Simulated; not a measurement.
Computed with DFT PBE, scalar-relativistic, plane waves, PAW. All cells share a 420 eV cutoff and Γ-centred k meshes spaced at most about 0.3 Å⁻¹ (about 0.25 or finer for metals, 2π included). No spin polarisation.

Temperature and zero-point effects are left out.

Compare these two cells of LiY3, each relaxed at this level.

A.

```yaml
crystal:
  lattice:
    - [3.06160, 1.76762, 8.00200]
    - [-3.06160, 1.76762, 8.00200]
    - [0.00000, -3.53523, 8.00200]
  atoms:
    - { symbol: Li, position: [0.16675, 0.16675, 0.16675] }
    - { symbol: Li, position: [0.83325, 0.83325, 0.83325] }
    - { symbol: Y, position: [0.60918, 0.94094, 0.27498] }
    - { symbol: Y, position: [0.72502, 0.39082, 0.05906] }
    - { symbol: Y, position: [0.05906, 0.72502, 0.39082] }
    - { symbol: Y, position: [0.39082, 0.05906, 0.72502] }
    - { symbol: Y, position: [0.94094, 0.27498, 0.60918] }
    - { symbol: Y, position: [0.27498, 0.60918, 0.94094] }
```

B.

```yaml
crystal:
  lattice:
    - [-2.37411, 2.37411, 5.28960]
    - [2.37411, -2.37411, 5.28960]
    - [2.37411, 2.37411, -5.28960]
  atoms:
    - { symbol: Li, position: [0.00000, 0.00000, 0.00000] }
    - { symbol: Y, position: [0.75000, 0.25000, 0.50000] }
    - { symbol: Y, position: [0.25000, 0.75000, 0.50000] }
    - { symbol: Y, position: [0.50000, 0.50000, 0.00000] }
```

Question: Which would you expect to be lower, and how large is the difference?

Answer: B is lower, by 38 meV/atom. A has space group R-3 (No. 148), 32.5 Å³/atom and no gap on its mesh; B has the TiAl3 (D0_22) type, space group I4/mmm (No. 139), 29.8 Å³/atom and no gap. Counting all near atoms (those within 1.25 times the shortest distance at each site), A has Li 9, Y 11 and B has Li 12, Y 12. The denser one is the lower, and pressure would at first widen the difference. Even the lower one lies +0.20 eV/atom against the reference forms of the elements (uncorrected), so neither is stable at this level. In A, Li has 6 Y at 3.31 Å and 3 Li at 3.54 Å; Y is surrounded by 2 Li at 3.31 Å and 9 Y at 3.46–3.54 Å. In B, around Li lie 12 Y at 3.36–3.55 Å; Y on a site of symmetry -4m2 is surrounded by 8 Y at 3.36–3.55 Å and 4 Li at 3.55 Å; around Y on a site of symmetry 4/mmm lie 4 Li at 3.36 Å and 8 Y at 3.55 Å. Origin: A, invented; B, reached from a Materials Project cell. The lowest form computed isn't among them: it has Li and Y ordered on fcc sites, space group P4/mmm (No. 123), 29.1 Å³/atom and lies 134 meV/atom below the best shown.

Cells relaxed within their symmetry can be saddle points. Some structure types and database cells were kept out of the candidates from the start, so a known form may be missing.
